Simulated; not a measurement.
The calculation used an electronic-structure code, DFT PBE, scalar-relativistic, plane waves, PAW, and for the lanthanide a 4f-in-core norm-conserving potential. Cutoff 690 eV, Γ-centred meshes of about 0.25 Å⁻¹ or finer for metals and 0.3 Å⁻¹ for insulators (2π included), Gaussian smearing. No spin polarisation.

A search over trial structures of TmSn4Br gave this relaxed cell.

```xyz
6
Lattice="5.5029 0.0000 0.0000 -2.7514 4.7656 0.0000 0.0000 0.0000 6.1114" Properties=species:S:1:pos:R:3 pbc="T T T"
Tm    0.0000    0.0000    0.0000
Sn    0.0000    3.1771    4.5829
Sn    0.0000    3.1771    1.5285
Sn    2.7514    1.5885    4.5829
Sn    2.7514    1.5885    1.5285
Br    0.0000    0.0000    3.0557
```

Wave vectors count in units of this cell's reciprocal vectors.

Task: Is this structure dynamically stable?

Result: It is unstable on this q mesh. The phonons on a 2×2×1 q mesh of the computed 6-atom cell go imaginary, to 62i cm⁻¹ at q = (0.00, -0.50, 0.00). (Phonon run: 6×6×6 k mesh, Gaussian smearing of 0.10 eV.) A kick in a repeat of the cell lowered it by 94 meV/atom on a coarse mesh, into P-1, which no converged run confirmed. Around Tm lie 2 Br at 3.06 Å and 12 Sn at 3.53 Å; around Sn lie 5 Sn at 3.05–3.18 Å, 3 Br at 3.53 Å and 3 Tm at 3.53 Å; Br has 2 Tm at 3.06 Å and 12 Sn at 3.53 Å. The phonon run warned that its eigensolver hadn't fully converged.

Phonons of metals hang on the k mesh and the smearing.

The lanthanide is trivalent by construction, without f bands, f moments or other valences.

Wall times, where recorded: PBE cell relaxation (6 atoms), 57 s on one thread; PBE phonon run, 3.4 min on 3 threads. They ran on AMD EPYC 9R45 (Zen 5). Launch command of the longer: `dft run input.yaml --threads 3 --pin off --max-ram 8448MiB --backend cpu --events-out ev --progress --plain --runs-dir out`. Each time covers all that its run computed. The hosts were shared, so the times are rough. The program was a development build.
